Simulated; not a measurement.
## What a trial cell of ZrC₃ relaxes into

Method: DFT PBE, scalar-relativistic, plane waves, PAW. Cutoff 420 eV, Γ-centred k mesh, Gaussian smearing, no spin polarisation in the final step.

ZrC₃ was placed on the BiF3 (D0_3) structure type (Fm-3m, No. 225), with Zr in place of Bi, C in place of F, at a guessed volume.

```
Zr C
1.0
     0.00000    2.81266    2.81266
     2.81266    0.00000    2.81266
     2.81266    2.81266    0.00000
Zr C
1 3
Direct
  0.00000 0.00000 0.00000
  0.50000 0.50000 0.50000
  0.25000 0.25000 0.25000
  0.75000 0.75000 0.75000
```

Cell and atoms relax at zero pressure; the relaxation can't lower the symmetry of the start. After a coarse first stage the cell is made exact in the group found at 0.06 Å.

Formation energies are uncorrected and refer to the elements' standard structures at the same level.

Problem. Describe the relaxed structure.

Solution. It keeps Fm-3m (No. 225). The result has the BiF3 (D0_3) structure. Conventional cell: a = 5.474 Å. Zr is coordinated by 8 C at 2.37 Å and 6 C at 2.74 Å; C on Wyckoff site b (1 atom of the primitive cell) has 8 C at 2.37 Å and 6 Zr at 2.74 Å; around C on Wyckoff site c (2 atoms of the primitive cell) lie 4 C at 2.37 Å, 4 Zr at 2.37 Å and 6 C at 2.74 Å.

```xyz
4
Lattice="0.0000 2.7369 2.7369 2.7369 0.0000 2.7369 2.7369 2.7369 0.0000" Properties=species:S:1:pos:R:3 pbc="T T T"
Zr    0.0000    0.0000    0.0000
C     2.7369    2.7369    2.7369
C     1.3684    1.3684    1.3684
C     4.1053    4.1053    4.1053
```

Problem. What are its volume, energy, density and gap?

Solution. The volume per atom is 10.25 Å³, the density is 5.15 g/cm³ and the energy over the elements is 2.21 eV/atom. The gap on the 14×14×14 mesh is 0 eV (a metal).

The final run used a 14×14×14 mesh on its 4-atom cell and 0.10 eV smearing. The k mesh leaves about 4 meV/atom of noise in metals. Symmetry constrained the relaxation, so the result can be a saddle point. The steps took roughly 12 core-seconds in all.

Cost: 3 runs of about 0.2 core-minutes in all, on Intel Xeon 6975P-C (Granite Rapids) (shared hosts).